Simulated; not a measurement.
**Pb, dhcp: geometry optimisation**

The calculation used DFT, PBE, plane waves (420 eV) with PAW, scalar-relativistic.

k-point mesh 10×10×3, Fermi-Dirac smearing 0.1 eV, no spin polarisation. Cell and atoms relax.

Starting structure:

```yaml
crystal:
  lattice:
    - [3.50053, 0.00000, 0.00000]
    - [-1.75026, 3.03155, 0.00000]
    - [0.00000, 0.00000, 11.43272]
  atoms:
    - { symbol: Pb, position: [0.00000, 0.00000, 0.00000] }
    - { symbol: Pb, position: [0.00000, 0.00000, 0.50000] }
    - { symbol: Pb, position: [0.33333, 0.66667, 0.25000] }
    - { symbol: Pb, position: [0.66667, 0.33333, 0.75000] }
```

What cell does the relaxation end in?

P6_3/mmc with a = 3.573 Å, c = 11.550 Å (c/a = 3.232); 31.93 Å³ per atom against 30.33 at the start (5.3 %).

How much energy does the relaxation gain?

10.9 meV per atom.

Path of the relaxation (the plane waves are chosen anew near the end, which can shift the energy a little):

| step | E − E(final) (meV/atom) | V (Å³/atom) | P (GPa) | max force (eV/Å) |
| --- | --- | --- | --- | --- |
| 0 | 10.85 | 30.331 | 2.24 | 0.000 |
| 1 | 0.58 | 32.176 | -0.30 | 0.000 |
| 2 | 0.26 | 31.952 | -0.03 | 0.000 |
| 3 | 0.23 | 31.932 | 0.00 | 0.000 |
| 4 | 0.00 | 31.932 | 0.00 | 0.000 |

The PBE relaxation behind this (4 atoms in its input) took 39 s of wall time on one thread of Intel Xeon Platinum 8259CL (Skylake/Cascade Lake). The command was `dft run input.yaml --threads 1 --pin off --max-ram 3584MiB --backend cpu --events-out ev --progress --plain --runs-dir out`. The host was shared, so the time is rough. The program was a development build.
